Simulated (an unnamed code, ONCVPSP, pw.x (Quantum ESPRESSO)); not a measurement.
## From atom to crystal: ONCV potential for silicon

- Element: Si
- Generator: ONCVPSP 4.0.1.1 (patched build)
- Type: optimised norm-conserving Vanderbilt (ONCV)
- Functional: PBEsol
- Relativity: scalar-relativistic
- Frozen core: [Ne]
- Valence charge: 4
- Reference configuration: 3s2 3p2
- Partial waves: 3s: rc 2.00 bohr, ncon 4, nbas 8, qcut 3.1 1/bohr, 3 projectors, debl 2.4 Ha; 3p: rc 1.65 bohr, ncon 4, nbas 7, qcut 4.2 1/bohr, 1 projector; d scattering state at 0.1 Ha: rc 1.90 bohr, ncon 3, nbas 7, qcut 5.3 1/bohr, 2 projectors, debl 1 Ha
- Local potential: polynomial inside 1.50 bohr (lpopt 5, dvloc0 0 Ha)
- Core correction: polynomial model core, fcfact 0.25

Crystal test: diamond Si in pw.x 7.5, no spin, 9³ k-points, Fermi–Dirac smearing 0.01 Ry, cutoffs 95/380 Ry. The lattice is a test structure that the element need not adopt, and mesh and smearing are coarse.

pw.x input:

```
&control
  calculation='scf', prefix='x', pseudo_dir='./', outdir='./tmp', tstress=.true., disk_io='none'
/
&system
  ibrav=0, nat=2, ntyp=1, ecutwfc=95, ecutrho=380, nbnd=11,
  occupations='smearing', smearing='fd', degauss=0.01
/
&electrons
  conv_thr=1e-09, mixing_beta=0.4, electron_maxstep=70
/
ATOMIC_SPECIES
Si 1.0 Si.UPF
CELL_PARAMETERS angstrom
  0.00000000 2.71464380 2.71464380
  2.71464380 0.00000000 2.71464380
  2.71464380 2.71464380 0.00000000
ATOMIC_POSITIONS crystal
Si 0.0000 0.0000 0.0000
Si 0.2500 0.2500 0.2500
K_POINTS automatic
9 9 9 0 0 0
```

```bash
pw.x < Si.scf.in > Si.scf.out
```

Q: How does the run end?

A: It converges; the pressure is -0.58 GPa against 0.14 GPa from all-electron LAPW.  The log shows:

```
     scf convergence threshold =      1.0E-09
     Exchange-correlation= PBESOL
     number of k points=    35  Fermi-Dirac smearing, width (Ry)=  0.0100
     iteration #  1     ecut=    95.00 Ry     beta= 0.40
     total energy              =     -19.36172606 Ry
     estimated scf accuracy    <       0.05632843 Ry
     iteration #  2     ecut=    95.00 Ry     beta= 0.40
     total energy              =     -19.35794829 Ry
     estimated scf accuracy    <       0.01510810 Ry
     iteration #  3     ecut=    95.00 Ry     beta= 0.40
     total energy              =     -19.35868926 Ry
     estimated scf accuracy    <       0.00020135 Ry
     iteration #  4     ecut=    95.00 Ry     beta= 0.40
     c_bands:  1 eigenvalues not converged
     c_bands:  1 eigenvalues not converged
     c_bands:  2 eigenvalues not converged
     total energy              =     -19.35870954 Ry
     estimated scf accuracy    <       0.00000062 Ry
     iteration #  5     ecut=    95.00 Ry     beta= 0.40
     c_bands:  1 eigenvalues not converged
     total energy              =     -19.35871009 Ry
     estimated scf accuracy    <       0.00000007 Ry
     iteration #  6     ecut=    95.00 Ry     beta= 0.40
     total energy              =     -19.35871010 Ry
     estimated scf accuracy    <          6.2E-09 Ry
     iteration #  7     ecut=    95.00 Ry     beta= 0.40
     the Fermi energy is     6.3616 ev
!    total energy              =     -19.35871010 Ry
     estimated scf accuracy    <          1.8E-10 Ry
     smearing contrib. (-TS)   =      -0.00035234 Ry
     The total energy is F=E-TS. E is the sum of the following terms:
     one-electron contribution =       5.03707766 Ry
     hartree contribution      =       1.07804866 Ry
     xc contribution           =      -8.67233608 Ry
     ewald contribution        =     -16.80114799 Ry
     convergence has been achieved in   7 iterations
          total   stress  (Ry/bohr**3)                   (kbar)     P=       -5.77
     Message from routine punch:
     Nothing written, as per user request (disk_io='none')
```

Timing: one of the runs behind this, made with ONCVPSP, took 3.7 s of wall time on one thread of Arm Neoverse V1. Command: `oncvpsp.x < Si.dat > Si.out`. The host was shared with other jobs.
